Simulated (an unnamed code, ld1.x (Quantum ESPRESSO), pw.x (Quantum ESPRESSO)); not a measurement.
**What a changed setting does to a pw.x run (bcc K)**

Potential: PAW, ld1.x (Quantum ESPRESSO) 7.5, PBEsol; core [Ne], reference 3s2 3p6 3d0 4s0.75 4p0; waves: 3s (bound): rcut 1.70, rcutus 1.85 bohr; 4s (bound): rcut 1.70, rcutus 1.85 bohr; 3p (bound): rcut 2.35, rcutus 2.85 bohr; 4p (bound, empty): rcut 2.35, rcutus 2.85 bohr; 3d (bound, empty): rcut 3.60, rcutus 4.50 bohr; 3d channel at 0.85 Ry: rcut 3.60, rcutus 4.50 bohr; local part: all-electron potential smoothed inside 3.75 bohr (lloc = -1); core correction: a·sin(br)/r model core inside 1.40 bohr; augmentation: PSQ, inside the norm-conserving radii.

The reference run (k-mesh 9³, cutoffs 40/320 Ry, Fermi–Dirac 0.01 Ry, mixing_beta 0.4, conv_thr 1e-9, no spin) gives 0.02 GPa at 71.488 Å³/atom, where all-electron LAPW gives -0.01 GPa. This run, with its own iteration cap, changes conv_thr to 1.0, a wrong or extreme entry chosen on purpose.

```
&control
  calculation='scf', prefix='x', pseudo_dir='./', outdir='./tmp', tstress=.true., disk_io='none'
/
&system
  ibrav=0, nat=1, ntyp=1, ecutwfc=40, ecutrho=320, nbnd=12,
  occupations='smearing', smearing='fd', degauss=0.01
/
&electrons
  conv_thr=1, mixing_beta=0.4, electron_maxstep=70
/
ATOMIC_SPECIES
K 1.0 K.UPF
CELL_PARAMETERS angstrom
  -2.61451448 2.61451448 2.61451448
  2.61451448 -2.61451448 2.61451448
  2.61451448 2.61451448 -2.61451448
ATOMIC_POSITIONS crystal
K 0.0000 0.0000 0.0000
K_POINTS automatic
9 9 9 0 0 0
```

```bash
pw.x < K.scf.in > K.scf.out
```

Problem. How does the run end?

Solution. It converges in 1 iterations; the free energy moves by +222.5 meV/atom and the pressure by +6.04 GPa. The result is not a property of the crystal.

```
Message from routine setup:
     using ibrav=0 with symmetry is DISCOURAGED, use correct ibrav instead
     lattice parameter (alat)  =       8.5576  a.u.
     unit-cell volume          =     482.4249 (a.u.)^3
     number of electrons       =         9.00
     number of Kohn-Sham states=           12
     kinetic-energy cutoff     =      40.0000  Ry
     charge density cutoff     =     320.0000  Ry
     scf convergence threshold =      1.0E+00
     Exchange-correlation= SLA  PW   PSX  PSC
     number of k points=    35  Fermi-Dirac smearing, width (Ry)=  0.0100
     iteration #  1     ecut=    40.00 Ry     beta= 0.40
     the Fermi energy is     2.0732 ev
!    total energy              =    -111.36104606 Ry
     estimated scf accuracy    <       0.05978872 Ry
     smearing contrib. (-TS)   =      -0.00339557 Ry
     The total energy is F=E-TS. E is the sum of the following terms:
     one-electron contribution =     -34.99223587 Ry
     hartree contribution      =      19.03252210 Ry
     xc contribution           =      -8.38124858 Ry
     ewald contribution        =     -29.83149513 Ry
     one-center paw contrib.   =     -57.18519301 Ry
     convergence has been achieved in   1 iterations
          total   stress  (Ry/bohr**3)                   (kbar)     P=       60.57
     Message from routine punch:
     Nothing written, as per user request (disk_io='none')
```

The run took about 6.8 s on one core of a shared host (Neoverse-V1, 32 threads, 247 GiB, load 19).
